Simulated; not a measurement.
# In2O3 at a changed volume: ¹⁷O NMR of the central transition

Cell: an entry of the Crystallography Open Database (COD), relaxed with PBE at fixed cell and then changed (volume scaled by 0.94, ions relaxed).

Space group R-3c:H (No. 167); a = 5.3750, c = 14.2138 Å, γ = 120.00°.

```
site  Wyckoff  site symmetry       x       y       z
  In      12c             3.  0.0000  0.0000  0.8588
   O      18e             .2  0.9613  0.3333  0.0833
```

One atom of each set is listed; the run and its k-mesh use a cell of 10 atoms with edges of 5.66, 5.66, 5.66 Å.

Method: Kohn–Sham DFT, PBE, plane waves and PAW, scalar-relativistic, 420 eV cutoff, Γ-centred 7×7×7 k-points, Fermi–Dirac smearing 0.02 eV.

¹⁷O has I = 5/2 and Q = -25.58 mb (Pyykkö 2018); at 14.1 T its Larmor frequency is ν₀ = 81.4 MHz. Only the quadrupole interaction is simulated: positions count from each site's isotropic chemical shift, and J coupling is left out, as are shift anisotropy and dipolar coupling, which fast spinning averages.

(1) Simulate the second-order pattern (fast magic-angle spinning, Gaussian broadening 0.02 kHz) of site O (4 In at 2.07–2.21 Å).

Answers

(1) The calculation gives C_Q = 2.46 MHz and η = 0.59, so ν_Q = 0.369 MHz and the centre of gravity lies at -6.10 ppm (-0.497 kHz).

| offset (kHz) | height |
| --- | --- |
| -1.238 | 0 |
| -1.197 | 0 |
| -1.156 | 7 |
| -1.114 | 8 |
| -1.073 | 8 |
| -1.032 | 8 |
| -0.990 | 10 |
| -0.949 | 23 |
| -0.908 | 25 |
| -0.866 | 26 |
| -0.825 | 28 |
| -0.783 | 31 |
| -0.742 | 34 |
| -0.701 | 39 |
| -0.659 | 64 |
| -0.618 | 100 |
| -0.577 | 72 |
| -0.535 | 66 |
| -0.494 | 66 |
| -0.453 | 71 |
| -0.411 | 90 |
| -0.370 | 73 |
| -0.328 | 59 |
| -0.287 | 52 |
| -0.246 | 47 |
| -0.204 | 43 |
| -0.163 | 40 |
| -0.122 | 38 |
| -0.080 | 36 |
| -0.039 | 26 |
| 0.002 | 1 |
| 0.044 | 0 |

Without spin–orbit coupling (the program notes it for In) the gradients can shift by some per cent, and by up to a factor of two, as the program warns. At this changed cell the PBE pressure is 22 GPa.

Time and hardware: the run behind this (10 atoms in its input) took 11 s of wall time on 4 threads of Arm Neoverse V2, with a peak memory of 0.62 GiB. Command: `dft run input.yaml --threads 4 --pin off --max-ram 8192MiB --backend cpu --events-out ev --progress --plain --runs-dir out`. The host was shared with other jobs. The program was a development build.
